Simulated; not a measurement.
# LaF₃ (Na3As-type structure)

Computed with an electronic-structure code (plane waves, PAW, 420 eV cutoff): PBE, scalar-relativistic, no spin polarisation, 8×8×4 k-mesh, Gaussian smearing of 0.05 eV; PAW files: the program's generated set soft_2.

```
La F
1.0
     4.19815    0.00000    0.00000
    -2.09908    3.63570    0.00000
     0.00000    0.00000    7.38459
La F
2 6
Direct
  0.33333 0.66667 0.25000
  0.66667 0.33333 0.75000
  0.00000 0.00000 0.25000
  0.00000 0.00000 0.75000
  0.33333 0.66667 0.92154
  0.66667 0.33333 0.42154
  0.66667 0.33333 0.07846
  0.33333 0.66667 0.57846
```

The start was a prototype's sites filled with these elements; the Crystallography Open Database holds the compound in this structure.

The run above is the reference. The same cell was run again with other input settings; several of them aren't fit for production, so the rows show the settings' effect and aren't properties of the material.

| keys changed | outcome | ΔE (meV/atom) | P (GPa) | gap on the mesh (eV) | cell moment (μB) | largest force component (eV/Å) | SCF iterations | rough core-seconds | new warnings |
| --- | --- | --- | --- | --- | --- | --- | --- | --- | --- |
| none (reference) | converged | 0.0 | 0.0 | 5.81 | – | 0.000 | – | – | – |
| scf.mixing.preconditioner: "none"; hamiltonian.xc: "pbe" → "pbesol" | converged | – | -5.0 | 5.81 | – | 0.002 | 7 | 9 | – |
| hamiltonian.xc: "pbe" → "revpbe" | converged | – | 3.1 | 5.78 | – | 0.022 | 7 | 8 | – |
| hamiltonian.xc: "pbe" → "revpbe"; kpoints.mp_grid.grid: [8, 8, 4] → [5, 5, 3] | converged | – | 3.1 | 5.79 | – | 0.022 | 7 | 4 | – |
| hamiltonian.pseudopotentials: {"kind": "nc", "accuracy": "standard"}; scf.algorithm: "density_mixing" | converged | – | 2.8 | 7.33 | – | 0.182 | 9 | 9 | cutoff below recommended |
| scf.n_extra_bands: 32 | converged | 0.0 | 0.0 | 5.81 | – | 0.000 | 7 | 10 | – |
| scf.mixing.preconditioner: "resta" | converged | 0.0 | 0.0 | 5.81 | – | 0.000 | 7 | 11 | – |

These changes also left energy (to 0.1 meV/atom), pressure, gap, moment and forces as in the reference: scf.occupations.method: "gaussian" → "methfessel_paxton"; scf.occupations.width: 0.05 → 0.001.

ΔE is the energy with the smearing extrapolated to zero. It is left out where the change alters the Hamiltonian or the spin treatment. The varied runs start from atomic densities (corrected by the program's trained start where that serves), with the default search for lower states unless a row changes it.

(1) What happens with these changes: scf.algorithm: "direct_min"; hamiltonian.dispersion: "d3bj"?

Answer:

(1) outcome converged, P (GPa) -1.8, gap on the mesh (eV) 5.81, largest force component (eV/Å) 0.004, SCF iterations 6, rough core-seconds 30.

Changing scf.mixing.preconditioner only steers the path to self-consistency, so the energy stays within 0.5 meV/atom.

Other pseudopotential files need their own cutoff; where it is too low, pressure and moments show the cutoff and not the files.

The pair part of a dispersion correction pulls inward (a three-body part mostly pushes out), and in metals and ionic crystals with large ions it often overbinds.

Of the reference: Kohn–Sham gaps of semilocal functionals lie under measured ones, often by a third or more. No spin–orbit coupling, a notable omission for heavy elements.

Hardware used for the timed runs behind this: 4 threads of Arm Neoverse V1. The hosts were shared, and the program was a development build.
